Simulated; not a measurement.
The calculation used an electronic-structure code, DFT PBE, scalar-relativistic, plane waves, PAW. All cells share a 420 eV cutoff and Γ-centred k meshes spaced at most about 0.3 Å⁻¹ (about 0.25 or finer for metals, 2π included). No spin polarisation.

Each guess is relaxed in cell and atoms at zero pressure, on a coarse mesh first where it starts far from rest and then on a converged one. The steps can't lower the symmetry of the start, but it can rise. Energies are static (0 K, no zero-point motion).

Two unrelaxed guesses for Nb3GaSe2:

A.

```
CELL_PARAMETERS angstrom
3.90396 2.25395 2.77195
-3.90396 2.25395 2.77195
0.00000 -4.50791 2.77195
ATOMIC_POSITIONS crystal
Nb 0.00000 0.50000 0.00000
Nb 0.00000 0.00000 0.50000
Nb 0.50000 0.00000 0.00000
Ga 0.50000 0.50000 0.50000
Se 0.77080 0.77080 0.77080
Se 0.22920 0.22920 0.22920
```

B.

```
CELL_PARAMETERS angstrom
4.55879 0.00000 0.00000
0.00000 4.55879 0.00000
0.00000 0.00000 6.83418
ATOMIC_POSITIONS crystal
Nb 0.00000 0.50000 0.00000
Nb 0.50000 0.00000 0.00000
Nb 0.50000 0.50000 0.00000
Ga 0.50000 0.50000 0.50000
Se 0.00000 0.00000 0.00000
Se 0.00000 0.00000 0.50000
```

Question: Which guess leads to the lower structure, and by how much?

Answer: B ends lower, by 0.50 eV/atom. A: R-3m at 24.4 Å³/atom → R-3m at 26.0 Å³/atom; B: P4/mmm at 23.7 Å³/atom → P4/mmm at 23.7 Å³/atom. Counting Se atoms around Ga and Nb (those within 1.25 times the shortest such distance or 1.15 times the sum of covalent radii, 1.27 where that leaves under three; a plus sign parts nearer from farther groups; the shortest distance is added where it exceeds 1.18 times the sum of covalent radii; a slash parts the counts of unlike sites), the end of A has Nb 2, Ga 2 and the end of B has Nb 2/4+8 from 3.6 Å, Ga 4+8 from 3.6 Å. End of A. Conventional cell: a = 8.462 Å, c = 7.552 Å. Nb has 2 Se at 2.45 Å, 4 Nb at 3.51 Å and 2 Ga at 3.51 Å; Ga is surrounded by 2 Se at 2.36 Å and 6 Nb at 3.51 Å; Se has 1 Ga at 2.36 Å, 3 Nb at 2.45 Å and 1 Se at 2.83 Å. End of B. Conventional cell: a = 5.143 Å, c = 5.373 Å. Around Nb on a site of symmetry mmm lie 2 Nb at 2.57 Å and 2 Se at 2.57 Å; around Ga lie 2 Nb at 2.69 Å; Se on its first site is surrounded by 4 Nb at 2.57 Å and 2 Se at 2.69 Å; 2 more sites not described.

Ends held by symmetry can be saddle points. Neither end is the lowest form computed: that has space group P4/mmm (No. 123) and lies 1.17 eV/atom below the better end. Even the lowest of the cells shown lies +0.77 eV/atom against the elements. Some structure types and database cells were kept out of the candidates from the start, so a known form may be missing.
